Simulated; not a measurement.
Theory: DFT PBE, scalar-relativistic, plane waves, PAW. Settings: cutoff 420 eV, Γ-centred meshes spaced at most about 0.3 Å⁻¹, and about 0.25 Å⁻¹ or finer for metals (2π included), Gaussian smearing. No spin polarisation.

These are static total energies at zero pressure.

Question: Order these relaxed structures of InTe4W by energy, lowest first, with the energy over the lowest of them.
A.

```
In Te W
1.0
     4.76396    0.00000    0.00000
     0.00000    4.76396    0.00000
     0.00000    0.00000    7.67280
In Te W
1 4 1
Direct
  0.00000 0.00000 0.00000
  0.50000 0.00000 0.71096
  0.00000 0.50000 0.28904
  0.50000 0.00000 0.28904
  0.00000 0.50000 0.71096
  0.50000 0.50000 0.50000
```

B.

```
In Te W
1.0
     8.80871    0.00000    0.00000
    -4.40435    7.62857    0.00000
     0.00000    0.00000    3.37610
In Te W
1 4 1
Cartesian
  4.4044 2.5429 0.0000
  0.0000 5.0857 0.0000
  2.5472 6.5563 1.6881
  -2.5472 6.5563 1.6881
  0.0000 2.1444 1.6881
  0.0000 0.0000 0.0000
```

Answer: A (0 meV/atom), B (107 meV/atom). Forms: A P4/mmm; B P-6m2. Counting Te atoms around In and W (those within 1.25 times the shortest such distance or 1.15 times the sum of covalent radii, 1.27 where that leaves under three; the shortest distance is added where it exceeds 1.18 times the sum of covalent radii): A has In 8, W 8; B has In 15 from 4.7 Å, W 6. Both come from invented guesses. The lowest form computed isn't among them: it has space group P4/mmm (No. 123), 29.1 Å³/atom and lies 131 meV/atom below the best shown. Even the lowest of the cells shown lies +0.24 eV/atom against the elements.

These runs have no spin–orbit coupling, which can matter for Te and W. Cells relaxed within their symmetry can be saddle points. Some structure types and database cells were kept out of the candidates from the start, so a known form may be missing.
